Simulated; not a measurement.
All numbers below come from DFT PBE, scalar-relativistic, plane waves, PAW. Settings: cutoff 420 eV, Γ-centred meshes spaced at most about 0.3 Å⁻¹, and about 0.25 Å⁻¹ or finer for metals (2π included), Gaussian smearing. No spin polarisation.

All energies are static (0 K, no zero-point motion).

Problem. Which of these relaxed structures of La5N is the lowest in energy?
A.

Space group P-3m1 (No. 164). a = 3.734 Å, b = 3.734 Å, c = 31.097 Å, α = 90.00°, β = 90.00°, γ = 120.00°
| atom | site | symmetry | x | y | z |
| --- | --- | --- | --- | --- | --- |
| La | 1a | -3m. | 0.0000 | 0.0000 | 0.0000 |
| La | 2d | 3m. | 0.6667 | 0.3333 | 0.9064 |
| La | 2c | 3m. | 0.0000 | 0.0000 | 0.6956 |
| La | 2d | 3m. | 0.6667 | 0.3333 | 0.5964 |
| La | 1b | -3m. | 0.0000 | 0.0000 | 0.5000 |
| La | 2d | 3m. | 0.6667 | 0.3333 | 0.2105 |
| N | 2d | 3m. | 0.6667 | 0.3333 | 0.0534 |

B.

Space group F-43m (No. 216). a = 9.985 Å, b = 9.985 Å, c = 9.985 Å, α = 90.00°, β = 90.00°, γ = 90.00°
```json
{"atom": "La", "site": "16e", "symmetry": ".3m", "x": "0.3833", "y": "0.3833", "z": "0.1167"}
{"atom": "La", "site": "4d", "symmetry": "-43m", "x": "0.2500", "y": "0.2500", "z": "0.7500"}
{"atom": "N", "site": "4c", "symmetry": "-43m", "x": "0.2500", "y": "0.2500", "z": "0.2500"}
```

Solution. A. The other, B, lies 0.67 eV/atom higher. Counting La atoms around N (those within 1.25 times the shortest such distance or 1.15 times the sum of covalent radii, 1.27 where that leaves under three; a plus sign parts nearer from farther groups): A has N 3+3; B has N 4. Both come from invented guesses.

Cells relaxed within their symmetry can be saddle points. Some structure types and database cells were kept out of the candidates from the start, so a known form may be missing.
